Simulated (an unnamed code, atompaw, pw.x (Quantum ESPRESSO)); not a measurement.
From atom to crystal: PAW (atompaw) potential for Ir

```json
{"Element": "iridium (Ir)", "Generator": "atompaw 4.2.0.5", "Type": "PAW", "Functional": "PBEsol", "Relativity": "scalar-relativistic", "Frozen core": "[Xe] 4f14", "Valence charge": "9", "Reference configuration": "5d7 6s2 6p0", "Partial waves": "6s (bound): rc 3.00 bohr; 6s channel at 0.55 Ry: rc 3.00 bohr; 6p (bound, empty): rc 3.00 bohr; 6p channel at 4 Ry: rc 3.00 bohr; 5d (bound): rc 3.00 bohr; 5d channel at 2.15 Ry: rc 3.00 bohr", "Local potential": "troulliermartins scheme with l = 3 at 0 Ry, radius 2.25 bohr", "Core correction": "smooth core density matched at 2.60 bohr", "Augmentation charge": "sinc compensation charge, radius 2.25 bohr; PAW radius 3.00 bohr; waves and projectors: custom rrkj vanderbiltortho"}
```

Atomic tests: cutoffs needed: 12 Ry and 18 Ry (the cutoffs (Ry, on a coarse ladder) from which the occupation-weighted sum of valence levels, in a spherical-Bessel basis at the reference potential, stays within 10 and 1 mRy of its value at 400 Ry); ghost test: ghost state, extra bound levels that the all-electron valence spectrum of the same l lacks: s at -32.3 eV; a true bound ghost makes a file unfit for plane-wave use (spherical-Bessel basis up to 400 Ry, 20 bohr box); lowest eigenvalue of the overlap operator: 0.21 (s channel).

Crystal test: bcc Ir in pw.x 7.5, no spin, 15³ k-points, Fermi–Dirac smearing 0.01 Ry, cutoffs 40/400 Ry. The reference is all-electron LAPW (unnamed code) with the same functional, mesh and smearing; V0 and B0 come from Birch–Murnaghan fits to the pressures at five volumes. Errors are pseudo minus all-electron; Δ is the rms difference of the E(V) curves that follow from these fits, minima aligned, over ±6 % about the mean V0. Mesh and smearing are coarse, so the numbers serve the comparison and aren't converged zero-temperature values; the lattice is a test structure that the element need not adopt.

```tsv
V (Å³/atom)	P all-electron (GPa)	P pseudo (GPa)
13.847	20.24	-52.76
14.212	9.56	-63.46
14.576	0.36	-72.41
14.940	-7.55	-80.14
15.305	-14.36	-86.56
```

All-electron: a0 = 3.079 Å (V0 = 14.59 Å³/atom), B0 = 339.1 GPa.

Pseudopotential: mean pressure error (GPa): -72.72. The pressure does not cross zero within the volumes sampled, so no fit is given. The largest radius (3.00 bohr) exceeds half the bond length (2.52 bohr), so the spheres overlap, which is one possible source of error among others. This is a poor potential for the solid. Note: ghost state, extra bound levels that the all-electron valence spectrum of the same l lacks: s at -32.3 eV. A true bound ghost makes a file unfit for plane-wave use.

Problem. At the middle volume, how do free energy and pressure move when the wave cutoff is lowered (ecutrho held at 400 Ry)?

Solution.

```json
{"cutoff (Ry)": "18", "shift of F (meV/atom)": "+1790.3", "shift of P (GPa)": "-85.14"}
{"cutoff (Ry)": "24", "shift of F (meV/atom)": "+212.6", "shift of P (GPa)": "-0.26"}
{"cutoff (Ry)": "32", "shift of F (meV/atom)": "+142.5", "shift of P (GPa)": "+5.04"}
```

The run at the middle volume (120 k-points, 53 iterations) took about 83 s on one core of a shared host (AMD EPYC 7R43 64-Core Processor, 256 threads, 1004 GiB, load 170).
